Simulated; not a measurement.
The calculation used an electronic-structure code, DFT PBE, scalar-relativistic, plane waves, PAW. Cutoff 420 eV, Γ-centred meshes of about 0.25 Å⁻¹ or finer for metals and 0.3 Å⁻¹ for insulators (2π included), Gaussian smearing. No spin polarisation.

All energies are static (0 K, no zero-point motion).

Two forms of Si7B were relaxed alike.

1.

```xyz
8
Lattice="3.7015 0.0000 0.0000 0.0000 3.7015 0.0000 0.0000 0.0000 10.6689" Properties=species:S:1:pos:R:3 pbc="T T T"
Si    0.0000    0.0000    5.3345
Si    0.0000    1.8507    3.9010
Si    1.8507    0.0000    6.7679
Si    0.0000    1.8507    9.6716
Si    1.8507    0.0000    0.9973
Si    1.8507    1.8507    8.1711
Si    1.8507    1.8507    2.4978
B     0.0000    0.0000    0.0000
```

2.

```xyz
8
Lattice="5.2640 0.0000 0.0000 0.0000 5.2640 0.0000 0.0000 0.0000 5.2640" Properties=species:S:1:pos:R:3 pbc="T T T"
Si    1.1942    1.1942    1.1942
Si    0.0000    2.6320    2.6320
Si    2.6320    2.6320    0.0000
Si    2.6320    0.0000    2.6320
Si    4.0698    1.1942    4.0698
Si    4.0698    4.0698    1.1942
Si    1.1942    4.0698    4.0698
B     0.0000    0.0000    0.0000
```

Task: Which would you expect to be lower, and how large is the difference?

Result: Cell 2 is lower, by 19 meV/atom. Cell 1 has Si and B ordered on diamond sites, space group P-4m2 (No. 115), 18.3 Å³/atom and no gap on its mesh; cell 2 has Si and B ordered on diamond sites, space group P-43m (No. 215), 18.2 Å³/atom and no gap. Counting Si atoms around B (those within 1.25 times the shortest such distance or 1.15 times the sum of covalent radii), cell 1 and cell 2 both have B 4. Cell 1 holds Si–Si nets (shortest 2.32 Å); cell 2 holds Si–Si bonds in all directions (shortest 2.36 Å). Even the lower one lies +0.11 eV/atom against the reference forms of the elements (uncorrected), so neither is stable at this level. Both come from trial cells of a structure search.

For metals, differences of a few meV/atom aren't resolved. With atoms moved at random, cell 1 and cell 2 came back.

Boron is fourfold coordinated by silicon in both cells and the volumes are nearly equal, so the 19 meV/atom preference for the cubic cell comes from how the boron is distributed, not from its coordination number. In the tetragonal cell boron fills whole layers, and each adjoining silicon must bridge two boron atoms. In the cubic cell no silicon has more than one boron neighbour. Boron is much smaller than silicon, so spreading it out probably lets the short Si–B bonds form with less distortion of the surrounding network.

The missing gap follows from electron count: each boron brings one valence electron fewer than the silicon it replaces, leaving holes in the bonding states of the diamond framework. The positive energy relative to the elements fits boron's limited solubility in silicon, since size mismatch and the loss of elemental boron's strong multicentre bonding both work against substitution. Two ordered arrangements at such a high boron content don't establish how boron atoms would distribute themselves in dilute, doped silicon.

Wall-clock times, where recorded: PBE cell relaxation (2 runs, 8 atoms), 11 to 29 s each on one thread; PBE phonon run, 24 s on 3 threads. They ran on AMD EPYC 9R45 (Zen 5). Launch command of the longest: `dft run input.yaml --threads 1 --pin off --max-ram 2560MiB --backend cpu --events-out ev --progress --plain --runs-dir out`. Each time covers all that its run computed. The hosts were shared, and the program was a development build.
